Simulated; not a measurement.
# rocksalt-structured NiBi

Level of theory: DFT, PBE, scalar-relativistic, collinear spin; plane waves to 420 eV with PAW datasets, 12×12×12 k-mesh, Gaussian smearing of 0.05 eV; PAW files: the program's generated set soft_2.

```yaml
crystal:
  lattice:
    - [0.00000, 2.73201, 2.73201]
    - [2.73201, 0.00000, 2.73201]
    - [2.73201, 2.73201, 0.00000]
  atoms:
    - { symbol: Ni, position: [0.50000, 0.50000, 0.50000] }
    - { symbol: Bi, position: [0.00000, 0.00000, 0.00000] }
```

The structure was built from a prototype; whether the compound forms in it isn't claimed.

Magnetic state: non-magnetic, site spin moments none.

The cell above was scaled in volume, its shape and atoms being fixed by the lattice's symmetry. Energies are counted from the cell above.

Cell and atoms are those of this level's equilibrium.

```tsv
V (Å³/atom)	ΔE (meV/atom)	P from the stress (GPa)
19.270	17.67	5.31
19.576	9.12	3.69
19.984	2.23	1.75
20.391	0.00	0.00
20.799	2.03	-1.59
21.207	7.93	-3.02
21.819	23.13	-4.87
22.430	44.79	-6.42
```

**Question.** Do the energies and the pressures agree? Compare −ΔE/ΔV between neighbouring points (1 meV/Å³ = 0.1602 GPa) with the mean of their pressures.

**Answer.** 
```tsv
interval (Å³/atom)	−ΔE/ΔV (GPa)	mean P (GPa)
19.27 to 19.58	4.5	4.5
19.58 to 19.98	2.7	2.7
19.98 to 20.39	0.9	0.9
20.39 to 20.80	-0.8	-0.8
20.80 to 21.21	-2.3	-2.3
21.21 to 21.82	-4.0	-3.9
21.82 to 22.43	-5.7	-5.6
```
They differ by 0.03 GPa at most.

**Question.** What do the two routes give for V0, B0 and B0′?

**Answer.** A third-order Birch–Murnaghan fit of the energies: V0 = 20.39 Å³/atom, B0 = 83 GPa, B0′ = 4.3. A polynomial of P in ln V, with B = −dP/d ln V at P = 0: V0 = 20.39 Å³/atom, B0 = 84 GPa, B0′ = 4.3.

B0·V0 = 83.3 GPa × 20.39 Å³ = 10.60 eV/atom sets the scale: near the minimum ΔE ≈ ½ B0 V0 x², with x = V/V0 − 1, and a pressure of 0.8 GPa squeezes the volume by about 1 %. At the ends of the curve: x = −5.5 % predicts 16.0 meV/atom and the run gives 17.7; x = +10.0 % predicts 53.0 meV/atom and the run gives 44.8. The lopsidedness is anharmonic: atoms resist being pushed together more than being pulled apart.

For elements this heavy, spin–orbit coupling would shift levels and gaps; it isn't included here. The run is a metal.

Cost: 8 of the runs behind this (inputs of 2 atoms) needed 4.5 to 16 s of wall time each (median 4.7 s), on 2 threads of Arm Neoverse V2. Launch command: `dft run input.yaml --threads 2 --pin off --max-ram 2662MiB --backend cpu --events-out ev --progress --plain --runs-dir out`. The hosts were shared, so the times are rough. The program was a development build.
